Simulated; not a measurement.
**CdH2 (H1 sheet): a single-point run**

Wanted: a converged single-point run for CdH2 (H1 sheet), and a check of what comes out. The structure is shown as the input types it.

Program: an electronic-structure code. Level of theory: DFT, r2SCAN, all-electron LAPW, scalar-relativistic. These are calculated values, not measurements.

**1. The structure to begin with**

The structure is hexagonal, space group P-6m2 (No. 187). Conventional cell: a = 3.272 Å, b = 3.272 Å, c = 18.536 Å, α = 90.00°, β = 90.00°, γ = 120.00°. Cd (site symmetry -6m2) is surrounded by 6 H at 2.28 Å. H (site symmetry 3m) is surrounded by 3 Cd at 2.28 Å.

Structure file:

```
Cd H
1.0
     3.27173    0.00000    0.00000
    -1.63587    2.83340    0.00000
     0.00000    0.00000   18.53610
Cd H
1 2
Direct
  0.00000 0.00000 0.50000
  0.33333 0.66667 0.56841
  0.33333 0.66667 0.43159
```

**2. The run**

input.yaml

```yaml
crystal:
  lattice:
    - [3.2717321161, 0.0, 0.0]
    - [-1.635866058, 2.8334031269, 0.0]
    - [0.0, 0.0, 18.5361]
  atoms:
    - { symbol: Cd, position: [0.0, 0.0, 0.5] }
    - { symbol: H, position: [0.3333333333, 0.6666666667, 0.5684109359] }
    - { symbol: H, position: [0.3333333333, 0.6666666667, 0.4315890641] }
kpoints:
  mp_grid: { grid: [0, 12, 1] }
  band_path:
    path:
      - [0.0, 0.0, 0.0]
      - [0.5, 0.0, 0.0]
      - [0.3333333333, 0.3333333333, 0.0]
      - [0.0, 0.0, 0.0]
      - [0.0, 0.0, 0.5]
      - [0.5, 0.0, 0.5]
      - [0.3333333333, 0.3333333333, 0.5]
      - [0.0, 0.0, 0.5]
      - [0.5, 0.0, 0.5]
    npoints: 8
scf:
  occupations: { method: fermi_dirac, width: 0.02 }
  max_iter: 100
hamiltonian:
  xc: r2scan
  pseudopotentials: { kind: all_electron, lapw: { basis_error: 0.001 } }
output:
  forces: true
  stress: true
  eigenvalues: true
efield:
  axis: 3
  amplitude: 0
  dipole_correction: true
```

On the command line:

```console
> dft run input.yaml --threads 2 --pin off --max-ram 4096MiB --backend cpu --events-out ev --progress --plain --runs-dir out
```

What it wrote:

```text
Error: invalid value for `kpoints.mp_grid.grid`: each dimension must be in 1..=255
```

Run time: 0.13 s. Hardware: 2 threads of Arm Neoverse V2, shared host; peak memory 0.062 GiB.

**3. What went wrong**

The program refused the input before any cycle. It says: «invalid value for `kpoints.mp_grid.grid`: each dimension must be in 1..=255»

Look at the input: kpoints.mp_grid.grid is [0, 12, 1]. The k-point mesh is ill-defined.

Remedy: set kpoints.mp_grid.grid to [12, 12, 1].

**4. The mended run**

Besides the cure, the input differs in scf.max_iter.

Changes to input.yaml since step 2:

```diff
@@ -10,3 +10,3 @@
 kpoints:
-  mp_grid: { grid: [0, 12, 1] }
+  mp_grid: { grid: [12, 12, 1] }
   band_path:
@@ -25,3 +25,2 @@
   occupations: { method: fermi_dirac, width: 0.02 }
-  max_iter: 100
 hamiltonian:
```

On the command line:

```console
> dft run input.yaml --threads 2 --pin off --max-ram 4096MiB --backend cpu --events-out ev --progress --plain --runs-dir out
```

The main lines of its log:

```text
[...]
Basis set: ecut = 221.07696372818762 eV, 1233 PW (Γ), exchange–correlation at level 3
[...]
k-points: 19 of 144 (time reversal used)
[...]
SCF iter   1: F=—  HF=-152287.287347 eV  |F-HF|=—  |Δ(HF+E_count)|=         —  Δρ=2.62e-2  dr2=1.97e0  dr2_τ=1.88e-1  ethr=8.94e-3  p=0.000 e·Å  D=6.90e-17 V/Å  ΔV_dip=-0.00 eV  dr2_dipole=1.65e-11  V_vac-E_F(+/−)=5.61/5.61 eV  ⟨swp⟩=2.1  Hψ=1899  notcnv=0
[...]
preconditioner: auto → none  [insulator: Δε(μ)=1.086 eV  Ē_g=11.612 eV  σ=0.020 eV  W_gap=1.00  n_scr=10 (ndim 8)  ℏωp=10.6 eV  f_vac=0.718  D(μ)=0.00/eV (n_scr^D=0)  ε∞_Penn≈1.8]
[...]
SCF iter   2: F=—  HF=-152286.554707 eV  |F-HF|=—  |Δ(HF+E_count)|=   7.33e-1  Δρ=5.80e-3  dr2=7.70e-2  dr2_τ=3.34e-1  ethr=3.50e-4  p=0.000 e·Å  D=2.95e-6 V/Å  ΔV_dip=-0.00 eV  dr2_dipole=3.30e-11  V_vac-E_F(+/−)=6.36/6.36 eV  ⟨swp⟩=2.4  Hψ=1571  notcnv=0  de
[...]
SCF iter   7: F=—  HF=-152286.543155 eV  |F-HF|=—  |Δ(HF+E_count)|=   8.61e-6  Δρ=2.96e-6  dr2=1.28e-8  dr2_τ=3.51e-7  ethr=4.64e-9  p=0.000 e·Å  D=1.64e-7 V/Å  ΔV_dip=-0.00 eV  dr2_dipole=2.85e-15  V_vac-E_F(+/−)=5.91/5.91 eV  ⟨swp⟩=3.1  Hψ=925  notcnv=0
SCF iter   8: F=-152286.543155 eV  HF=-152286.543155 eV  |F-HF|=1.82e-8  |Δ(HF+E_count)|=   3.02e-7  Δρ=6.38e-7  dr2=4.79e-10  dr2_τ=4.87e-9  ethr=5.82e-11  p=0.000 e·Å  D=9.96e-8 V/Å  ΔV_dip=-0.00 eV  dr2_dipole=1.48e-13  V_vac-E_F(+/−)=5.91/5.91 eV  ⟨swp⟩=3.
[...]
SCF converged after 8 iterations
Free energy (F): -152286.543155 eV
[...]
E sigma→0 (E₀):  -152286.542643 eV
[...]
Fermi energy:    -2.912691 eV
Dipole field:    D = 0.000000 V/Å  (p = 0.000000 e·Å, saw-weighted, corrected)
[...]
  P = ⅓ Tr σ = -2.0605 GPa (-20.605 kbar)
[...]
```

Wall time 16 s (2 threads of Arm Neoverse V2, shared host); peak memory 0.52 GiB.

**5. Outcome**

| quantity | value |
| --- | --- |
| first try | refused |
| cause | ill-defined k-mesh |
| second try | converged, 8 SCF cycles |
| total energy | -152286.5432 eV |
| gap on the mesh | none (metal on this mesh) |
| largest force | 0.190 eV/Å |

The mended input goes through in 8 SCF cycles. The largest force in the second run is 0.190 eV/Å, so the atoms are not at their relaxed places.
